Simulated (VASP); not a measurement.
A run of VASP 6.6.1:

The input INCAR:

```
  PREC = Accurate
  ENCUT = 450
  EDIFF = 1E-6
  ISMEAR = 0
  SIGMA = 0.05
  LREAL = F
  LASPH = T
  NELM = 100
  ALGO = Normal
  ISIF = 2
  LWAVE = F
  LCHARG = F
  GGA = CA
  NBANDS = 28
```

The input KPOINTS:

```
regular mesh
0
Gamma
  8 8 1
```

Contents of POSCAR:

```
Si2HC2
1.0
    3.0800000000      0.0000000000      0.0000000000
   -1.5400000000      2.6673580000      0.0000000000
    0.0000000000      0.0000000000     23.7900000000
C Si H
4 4 2
Direct
    0.0000000000      0.0000000000      0.3222440000
    0.3333330000      0.6666670000      0.4256450000
    0.6666670000      0.3333330000      0.5311100000
    0.3333330000      0.6666670000      0.6360420000
    0.3333330000      0.6666670000      0.3467140000
    0.6666670000      0.3333330000      0.4519150000
    0.3333330000      0.6666670000      0.5570630000
    0.0000000000      0.0000000000      0.6616090000
    0.0000000000      0.0000000000      0.7307338256
    0.0000000000      0.0000000000      0.2755510000
```

Potentials or basis: VASP PAW LDA potentials, release 64 (C, Si, H).

Run with:

```sh
$ cat potpaw_LDA.64/C/POTCAR potpaw_LDA.64/Si/POTCAR potpaw_LDA.64/H/POTCAR > POTCAR
$ mpirun -np 1 vasp_std > vasp.out
```

Hardware: 1 thread of Intel(R) Xeon(R) Platinum 8375C CPU @ 2.90GHz (Ice Lake), with other jobs on the host.

Estimate the wall time of this run.

Wall time 50 s on 1 thread of Intel(R) Xeon(R) Platinum 8375C CPU @ 2.90GHz (Ice Lake) (shared host), peak memory 0.24 GiB. Counts: scf iterations 24, k points 10.
